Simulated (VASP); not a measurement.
# ZrS2 (1T (CdI2) bulk): gaps by functional in VASP

```
Zr S
1.0
     3.67440    0.00000    0.00000
    -1.83720    3.18212    0.00000
     0.00000    0.00000    5.85686
Zr S
1 2
Cartesian
  0.0000 0.0000 0.0000
  0.0000 2.1214 1.4421
  1.8372 1.0607 4.4147
```

All runs share this cell. Band v is the last that the valence electrons fill when counted band by band, and c is the next. A negative gap between them is a band overlap, as in a metal.

| level | gap (eV) | least direct gap (eV) | pressure (GPa) |
| --- | --- | --- | --- |
| PBE | 0.88 | 1.51 | 1.3 |
| LDA | 0.75 | 1.40 | -4.0 |
| PBEsol | 0.81 | 1.45 | -1.9 |

Run times: 3 timed runs behind this (inputs of 3 atoms) needed 35 to 39 s of wall time each, on one MPI rank of Intel Xeon 6975P-C. The hosts were shared with other jobs.
